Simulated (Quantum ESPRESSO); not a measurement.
**PdS under changes of volume**

One of the cells (20.902 Å³/atom); the others are scaled copies at fixed shape and fractional positions:

```xyz
2
Lattice="3.2016 0.0000 0.0000 0.0000 3.2016 0.0000 0.0000 0.0000 4.0783" Properties=species:S:1:pos:R:3 pbc="T T T"
Pd    1.6008    1.6008    1.3998
S     0.0000    0.0000    0.6393
```

The cell was built by a generator and needn't be a form met in nature.

- Program: Quantum ESPRESSO 7.5
- Functional: PBE
- Potentials or basis: SSSP 1.3 efficiency PBE
- Cutoff: 816 eV
- Density cutoff: 5987 eV
- k mesh: 8 × 8 × 7
- Occupations: fermi-dirac, width 0.05 eV
- Spin: no spin polarisation

| volume (Å³/atom) | energy over the lowest point (meV/atom) | pressure (GPa) |
| --- | --- | --- |
| 19.648 | 24.72 | 6.5 |
| 20.066 | 10.77 | 4.1 |
| 20.484 | 2.75 | 2.0 |
| 20.902 | 0.00 | 0.1 |
| 21.320 | ? | ? |
| 21.738 | 8.02 | -3.1 |
| 22.156 | 17.80 | -4.4 |

What does the run at 21.320 Å³/atom give?

Energy over the lowest point 1.93 meV/atom; pressure -1.6 GPa.

Worked out: A Birch-Murnaghan fit of order 3 (a polynomial in V^(-2/3)) to the other rows has its minimum at 20.93 Å³/atom with B0 = V·E''(V) = 89 GPa and B' = 4.9 at fixed shape and positions, which overstates the stiffness. It gives 1.93 meV/atom at 21.320 Å³/atom, against the run's 1.93, and -dE/dV = -1.6 GPa, against -1.6.

Energies are extrapolated to zero smearing.

Caveats: this functional lacks dispersion, which binds the layers, so the pressure and a relaxed spacing across them are unreliable.

Time and hardware: 7 timed runs behind this (PBE single point; inputs of 2 atoms) needed 36 to 38 s of wall time each (median 37 s), on one thread of Arm Neoverse V1. Launch command: `OMP_NUM_THREADS=1 pw.x -in pw.in > pw.out`. The hosts were shared with other jobs.
